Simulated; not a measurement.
The calculation used DFT PBE, scalar-relativistic, plane waves, PAW. All cells share a 420 eV cutoff and Γ-centred k meshes spaced at most about 0.3 Å⁻¹ (about 0.25 or finer for metals, 2π included). Spin is collinear in cells that carry moments; the others ran without spin or lost their moments.

All energies are static (0 K, no zero-point motion).

Compare these two cells of TiIn4, each relaxed at this level.

A. (no moments) Space group Im-3m (No. 229), cubic, a = 6.536 Å. Around Ti lie 8 In at 2.83 Å; around In lie 2 Ti at 2.83 Å and 6 In at 3.27 Å.

B. (parallel moments up to 1.1 μB) Space group P6/mmm (No. 191), hexagonal, a = 4.892 Å, c = 6.372 Å. Ti has 12 In at 3.25 Å; around In lie 3 In at 2.82 Å, 2 In at 3.16–3.22 Å and 3 Ti at 3.25 Å.

Question: Which form is favoured at zero pressure, and by what margin per atom?

Answer: A is lower, by 211 meV/atom. A has space group Im-3m (No. 229), 27.9 Å³/atom and no gap on its mesh; B has space group P6/mmm (No. 191), 26.4 Å³/atom and no gap. Counting all near atoms (those within 1.25 times the shortest distance at each site; a plus sign parts nearer from farther groups), A has Ti 8, In 2+6 and B has Ti 12, In 3+5. Their magnetic states differ too. The lower one is the more open, so pressure narrows the difference. Even the lower one lies +0.04 eV/atom against the reference forms of the elements (uncorrected), so neither is stable at this level. Both come from invented guesses.

Another magnetic order may lie lower. Cells relaxed within their symmetry can be saddle points.
